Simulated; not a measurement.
Trial structure of TaAl2N3, not yet relaxed:

```cif
data_structure
_symmetry_space_group_name_H-M 'P-62m'
_symmetry_Int_Tables_number 189
_cell_length_a 5.4369
_cell_length_b 5.4369
_cell_length_c 3.0802
_cell_angle_alpha 90.000
_cell_angle_beta 90.000
_cell_angle_gamma 120.000
_cell_volume 78.85
loop_
_atom_site_label
_atom_site_type_symbol
_atom_site_symmetry_multiplicity
_atom_site_Wyckoff_symbol
_atom_site_fract_x
_atom_site_fract_y
_atom_site_fract_z
_atom_site_occupancy
Ta1 Ta 1 b 0.00000 0.00000 0.50000 1
Al1 Al 2 d 0.33333 0.66667 0.50000 1
N1 N 3 f 0.33333 0.33333 0.00000 1
```

All numbers below come from DFT PBE, scalar-relativistic, plane waves, PAW. Settings: cutoff 420 eV, Γ-centred mesh 6×6×6 on the computed 6-atom cell, Gaussian smearing of 0.10 eV; no spin polarisation.

Energies over the elements count from the elements' standard structures at the same level (N₂ as a molecule), with no fitted energy shifts.

Problem. Estimate its pressure, forces and energy as it stands.

Solution. The pressure is -38.3 GPa (the mean over three directions, positive in compression), the largest force is 1.21 eV/Å, and the energy is −0.04 eV/atom against the elements. The shortest distance is 2.38 Å.

Problem. How much does it gain on relaxing, and where does it end?

Solution. Relaxing gains about 0.54 eV/atom (the start's value is from the coarse mesh, so the gain is rough) in 15 ionic steps and ends at −0.58 eV/atom on the finer mesh. The symmetry stays P-62m (No. 189). The volume per atom shrinks by 25.0 %, from 13.1 to 9.9 Å³. The shortest distance goes from 2.38 Å (Al–N and Ta–N) to 2.15 Å (Al–N). Conventional cell: a = 5.003 Å, c = 2.728 Å. Around Ta lie 6 N at 2.17 Å, 2 Ta at 2.73 Å and 6 Al at 2.89 Å; around Al lie 6 N at 2.15 Å, 5 Al at 2.73–2.89 Å and 3 Ta at 2.89 Å; N is surrounded by 4 Al at 2.15 Å and 2 Ta at 2.17 Å.

The last run used a 12×12×14 mesh (in the run's order of axes) for its 6-atom cell and Gaussian smearing of 0.10 eV. These runs have no spin–orbit coupling, which can matter for Ta. The relaxation can't lower the symmetry of the start. A structure relaxed within its symmetry needn't be a true minimum. Another cell of TaAl2N3 relaxed alike, in R3m, lies 0.57 eV/atom lower, so this cell isn't the stable form at this level.

Wall time of the runs with 6 atoms in the input, where recorded: PBE single point (3 runs), 5.4 to 25 s each; PBE cell relaxation (3 runs), 62 s to 2.3 min each. They ran on one thread of Arm Neoverse V1. Launch command: `dft run input.yaml --threads 1 --pin off --max-ram 2560MiB --backend cpu --events-out ev --progress --plain --runs-dir out`. This isn't a like-for-like benchmark. The hosts were shared, so the times are rough. The program was a development build.
